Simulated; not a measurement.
Theory: DFT PBE, scalar-relativistic, plane waves, PAW. Settings: cutoff 420 eV, Γ-centred meshes spaced at most about 0.3 Å⁻¹, and about 0.25 Å⁻¹ or finer for metals (2π included), Gaussian smearing. No spin polarisation.

Each guess is relaxed in cell and atoms at zero pressure, on a coarse mesh first where it starts far from rest and then on a converged one. The steps can't lower the symmetry of the start, but it can rise. Energies are static (0 K, no zero-point motion).

Two unrelaxed guesses for TaTi4:

A.

```cif
data_structure
_symmetry_space_group_name_H-M 'P6/mmm'
_symmetry_Int_Tables_number 191
_cell_length_a 4.5367
_cell_length_b 4.5367
_cell_length_c 5.0771
_cell_angle_alpha 90.000
_cell_angle_beta 90.000
_cell_angle_gamma 120.000
_cell_volume 90.50
loop_
_atom_site_label
_atom_site_type_symbol
_atom_site_symmetry_multiplicity
_atom_site_Wyckoff_symbol
_atom_site_fract_x
_atom_site_fract_y
_atom_site_fract_z
_atom_site_occupancy
Ti1 Ti 3 g 0.50000 0.00000 0.50000 1
Ti2 Ti 1 a 0.00000 0.00000 0.00000 1
Ta1 Ta 1 b 0.00000 0.00000 0.50000 1
```

B.

```cif
data_structure
_symmetry_space_group_name_H-M 'Pm-3m'
_symmetry_Int_Tables_number 221
_cell_length_a 4.3829
_cell_length_b 4.3829
_cell_length_c 4.3829
_cell_angle_alpha 90.000
_cell_angle_beta 90.000
_cell_angle_gamma 90.000
_cell_volume 84.20
loop_
_atom_site_label
_atom_site_type_symbol
_atom_site_symmetry_multiplicity
_atom_site_Wyckoff_symbol
_atom_site_fract_x
_atom_site_fract_y
_atom_site_fract_z
_atom_site_occupancy
Ti1 Ti 3 c 0.00000 0.50000 0.50000 1
Ti2 Ti 1 b 0.50000 0.50000 0.50000 1
Ta1 Ta 1 a 0.00000 0.00000 0.00000 1
```

Question: Do they relax into the same structure? If not, which is lower?

Answer: No. B ends lower, by 244 meV/atom. A: P6/mmm at 18.1 Å³/atom → P6/mmm at 24.6 Å³/atom; B: Pm-3m at 16.8 Å³/atom → Pm-3m at 18.6 Å³/atom. Counting all near atoms (those within 1.25 times the shortest distance at each site; a plus sign parts nearer from farther groups; a slash parts the counts of unlike sites), the end of A has Ta 2+6, Ti 2/6 and the end of B has Ta 12+8, Ti 2/6. End of A. Conventional cell: a = 5.452 Å, c = 4.781 Å. Ti on a site of symmetry mmm is surrounded by 4 Ti at 2.73 Å and 2 Ta at 2.73 Å; Ti on a site of symmetry 6/mmm is surrounded by 2 Ta at 2.39 Å; Ta has 2 Ti at 2.39 Å and 6 Ti at 2.73 Å. End of B. Conventional cell: a = 4.530 Å. Around Ti on a site of symmetry 4/mmm lie 2 Ti at 2.26 Å, 4 Ta at 3.20 Å and 8 Ti at 3.20 Å; Ti on a site of symmetry m-3m is surrounded by 6 Ti at 2.26 Å; around Ta lie 12 Ti at 3.20 Å.

Ends held by symmetry can be saddle points. Neither end is the lowest form computed: that has Ti and Ta ordered on hcp sites, space group P6_3/mmc (No. 194) and lies 0.87 eV/atom below the better end. Even the lowest of the cells shown lies +0.93 eV/atom against the elements. Spin–orbit coupling, which can matter for Ta, is left out. Some types were kept out of the candidates beforehand, so the set may lack a known form.
